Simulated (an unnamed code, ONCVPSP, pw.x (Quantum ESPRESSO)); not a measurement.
Equation-of-state test of one ONCV potential (W)

* Element: W
* Generator: ONCVPSP 4.0.1.1 (patched build)
* Type: optimised norm-conserving Vanderbilt (ONCV)
* Functional: PBEsol
* Relativity: scalar-relativistic
* Frozen core: [Kr] 4d10 4f14
* Valence charge: 14
* Reference configuration: 5s2 5p6 5d4 6s2
* Partial waves: 5s+6s: rc 1.80 bohr, ncon 4, nbas 8, qcut 5.7 1/bohr, 3 projectors, debl 2.7 Ha; 5p: rc 1.45 bohr, ncon 4, nbas 7, qcut 10.4 1/bohr, 3 projectors, debl 1.5 Ha; 5d: rc 2.50 bohr, ncon 5, nbas 10, qcut 5.8 1/bohr, 2 projectors, debl 3.3 Ha
* Local potential: polynomial inside 1.30 bohr (lpopt 5, dvloc0 4 Ha)
* Core correction: none

In the p channel the program set the typed energies aside and used -1.588, 0.250, 1.750 Ha.

Atomic tests: cutoffs needed: 34 Ha and 40 Ha (the cutoffs (Ha) at which the residual kinetic energy of the hardest occupied pseudo-wave falls to 1 and 0.1 mHa per electron); ghost test: no bound ghost flagged; GHOST(+) flagged for s at 419.3 eV; largest excitation error: -16 meV (all-electron minus pseudo) for 5s2 5p6 5d3 6s0, out of 4 test configurations.

Crystal test: bcc W in pw.x 7.5, no spin, 15³ k-points, Fermi–Dirac smearing 0.01 Ry, cutoffs 95/380 Ry. The reference is all-electron LAPW (unnamed code) with the same functional, mesh and smearing; V0 and B0 come from Birch–Murnaghan fits to the pressures at five volumes. Errors are pseudo minus all-electron; Δ is the rms difference of the E(V) curves that follow from these fits, minima aligned, over ±6 % about the mean V0. Mesh and smearing are coarse, so the numbers serve the comparison and aren't converged zero-temperature values; the lattice is a test structure that the element need not adopt.

```tsv
V (Å³/atom)	P all-electron (GPa)	P pseudo (GPa)
14.903	18.56	14.71
15.295	8.81	5.36
15.687	0.22	-2.88
16.079	-7.35	-10.14
16.471	-14.00	-16.54
```

All-electron: a0 = 3.155 Å (V0 = 15.70 Å³/atom), B0 = 321.1 GPa.

Pseudopotential: mean pressure error (GPa): -3.14; a0 (Å): 3.144; a0 error (%): -0.33; B0 error (%): -0.1; Δ (meV/atom): 10.8.

Q: At the middle volume, how do free energy and pressure move when the wave cutoff is lowered (ecutrho kept at four times it)?

A:

```tsv
cutoff (Ry)	shift of F (meV/atom)	shift of P (GPa)
43	+3991.0	-118.24
57	+782.3	-39.60
76	+41.5	-3.76
```

The run at the middle volume (120 k-points, 7 iterations) took about 36 s on one core of a shared host (Neoverse-N1, 64 threads, 126 GiB, load 49).
